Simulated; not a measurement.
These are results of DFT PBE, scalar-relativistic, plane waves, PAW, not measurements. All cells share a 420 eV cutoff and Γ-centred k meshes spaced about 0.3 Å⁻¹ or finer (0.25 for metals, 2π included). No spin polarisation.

All energies are static (0 K, no zero-point motion).

Two relaxed structures of CsCd₂:

A.

```cif
data_structure
_symmetry_space_group_name_H-M 'Fd-3m:1'
_symmetry_Int_Tables_number 227
_cell_length_a 9.6739
_cell_length_b 9.6739
_cell_length_c 9.6739
_cell_angle_alpha 90.000
_cell_angle_beta 90.000
_cell_angle_gamma 90.000
_cell_volume 905.34
loop_
_atom_site_label
_atom_site_type_symbol
_atom_site_symmetry_multiplicity
_atom_site_Wyckoff_symbol
_atom_site_fract_x
_atom_site_fract_y
_atom_site_fract_z
_atom_site_occupancy
Cs1 Cs 8 b 0.25000 0.75000 0.25000 1
Cd1 Cd 16 c 0.37500 0.12500 0.37500 1
```

B.

```cif
data_structure
_symmetry_space_group_name_H-M 'I4/mmm'
_symmetry_Int_Tables_number 139
_cell_length_a 4.3925
_cell_length_b 4.3925
_cell_length_c 13.4641
_cell_angle_alpha 90.000
_cell_angle_beta 90.000
_cell_angle_gamma 90.000
_cell_volume 259.78
loop_
_atom_site_label
_atom_site_type_symbol
_atom_site_symmetry_multiplicity
_atom_site_Wyckoff_symbol
_atom_site_fract_x
_atom_site_fract_y
_atom_site_fract_z
_atom_site_occupancy
Cs1 Cs 2 a 0.00000 0.00000 0.00000 1
Cd1 Cd 4 d 0.50000 0.00000 0.25000 1
```

Question: Which is lower in energy, and by how much?

Answer: A is lower, by 44 meV/atom. A has the cubic Laves (C15) type, space group Fd-3m (No. 227), 37.7 Å³/atom and no gap on its mesh; B has space group I4/mmm (No. 139), 43.3 Å³/atom and no gap. Counting all near atoms (those within 1.25 times the shortest distance at each site; a plus sign parts nearer from farther groups), A has Cs 16, Cd 6+6 and B has Cs 12, Cd 4. The denser one is the lower, and pressure would at first widen the difference. In A, Cs is surrounded by 12 Cd at 4.01 Å and 4 Cs at 4.19 Å; Cd has 6 Cd at 3.42 Å and 6 Cs at 4.01 Å. In B, Cs is surrounded by 8 Cd at 4.02 Å and 4 Cs at 4.39 Å; around Cd lie 4 Cd at 3.11 Å and 4 Cs at 4.02 Å. Both come from trial cells of a structure search, whose lowest cell (AlB2 type, P6/mmm, 43.8 Å³/atom) lies 17 meV/atom below the lower of the two.

Cells relaxed within their symmetry can be saddle points. Some types were kept out of the candidates beforehand, so the set may lack a known form.

Run times: 3 of the runs behind this (PBE cell relaxation; inputs of 3 to 6 atoms) took 1.8 to 4 min of wall time each, on one thread of AMD EPYC (Zen 3). Launch command: `dft run input.yaml --threads 1 --pin off --max-ram 2560MiB --backend cpu --events-out ev --progress --plain --runs-dir out`. The hosts were shared with other jobs. The program was a development build.
